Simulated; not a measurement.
This AlGa5Sb6 structure is the end of a relaxation. The cell was found from a structure generator's guess, not taken from experiment.

Computed with DFT PBE, scalar-relativistic, plane waves, PAW. Cutoff 420 eV, Γ-centred mesh, Gaussian smearing, no spin polarisation.

```
CELL_PARAMETERS angstrom
4.38077 0.00000 0.00000
-2.19038 3.79386 0.00000
0.00000 0.00000 21.66184
ATOMIC_POSITIONS crystal
Al 0.66667 0.33333 0.16657
Ga 0.66667 0.33333 0.50024
Ga 0.66667 0.33333 0.83346
Ga 0.33333 0.66667 0.00007
Ga 0.33333 0.66667 0.33379
Ga 0.33333 0.66667 0.66684
Sb 0.66667 0.33333 0.29159
Sb 0.66667 0.33333 0.62491
Sb 0.66667 0.33333 0.95813
Sb 0.33333 0.66667 0.12473
Sb 0.33333 0.66667 0.45835
Sb 0.33333 0.66667 0.79151
```

Formation energies are uncorrected and refer to the elements' standard structures at the same level.

Question: What space group does it have?

Answer: P3m1 (No. 156), with Al and Ga ordered on wurtzite sites. Conventional cell: a = 4.381 Å, c = 21.662 Å. Around Al lie 4 Sb at 2.69–2.71 Å; Ga on its first site has 4 Sb at 2.69–2.70 Å; Ga on its second site has 4 Sb at 2.69–2.70 Å; around Sb on its first site lie 3 Ga at 2.69 Å and 1 Al at 2.71 Å; 8 more sites not described.

Question: What is its formation energy per atom?

Answer: −0.15 eV/atom. Whether it is stable depends on the other phases of the system, which aren't compared here.

Question: Is it a metal?

Answer: There is no gap on the 12×12×2 mesh, but valence and conduction bands meet within 0.015 eV, so at this level it has a zero gap rather than a metal's Fermi surface.

The last run used a 12×12×2 mesh (in the run's order of axes) for its 12-atom cell and Gaussian smearing of 0.10 eV. These runs have no spin–orbit coupling, which can matter for Sb. The zero gap may come from the functional, which often closes small gaps. A structure relaxed within its symmetry needn't be a true minimum.

Wall times with 12 atoms in the input, where recorded: PBE single point, 21 s; PBE cell relaxation (2 runs), 2.8 to 13 min each. They ran on one thread of Arm Neoverse V2. Launch command: `dft run input.yaml --threads 1 --pin off --max-ram 2560MiB --backend cpu --events-out ev --progress --plain --runs-dir out`. The times give a sense of scale, and aren't a controlled comparison. The hosts were shared with other jobs. The program was a development build.
